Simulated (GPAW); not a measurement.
Crystal: CrTe.

```xyz
2
Lattice="3.5592 0.0000 0.0000 0.0000 3.5592 0.0000 0.0000 0.0000 3.5592" Properties=species:S:1:pos:R:3 pbc="T T T"
Cr    0.0000    0.0000    0.0000
Te    1.7796    1.7796    1.7796
```

The cell comes from a database or a generator and needn't be the stable form of this composition.

Base run:

| Quantity | Value |
| --- | --- |
| Program | GPAW 26.7.0 |
| Functional | LDA |
| Potentials or basis | the program's PAW data sets (release 1.2.1) made for this functional |
| Cutoff | 600 eV |
| Basis | pw |
| k mesh | 6 × 6 × 6 |
| Occupations | fermi-dirac, width 0.05 eV |
| Spin | collinear spin, ferromagnetic start |
| Starting moments | [3.0, 0.0] μB |

Its results: band gap on the k mesh none (metal or under the smearing width); pressure -8.3 GPa; net moment 3.86 μB per cell; site moments Cr +3.43; Te -0.14 μB.

Problem. The run is repeated on the same cell with these changes: hubbard terms from none to Cr d U = 6 eV. What comes out?

Solution. Band gap on the k mesh none (metal or under the smearing width); pressure -0.3 GPa; net moment 4.28 μB per cell; site moments Cr +4.03; Te -0.23 μB.

Caveats: a cell with one magnetic atom can't hold antiferromagnetic order, which such compounds often take; the U is typed as a test and isn't derived for this compound (some runs).

Cost: of two timed runs behind this (inputs of 2 atoms), the shorter took 42 s of wall time and the longer 44 s, on one thread of Arm Neoverse V2. The hosts were shared with other jobs, which can slow a run.
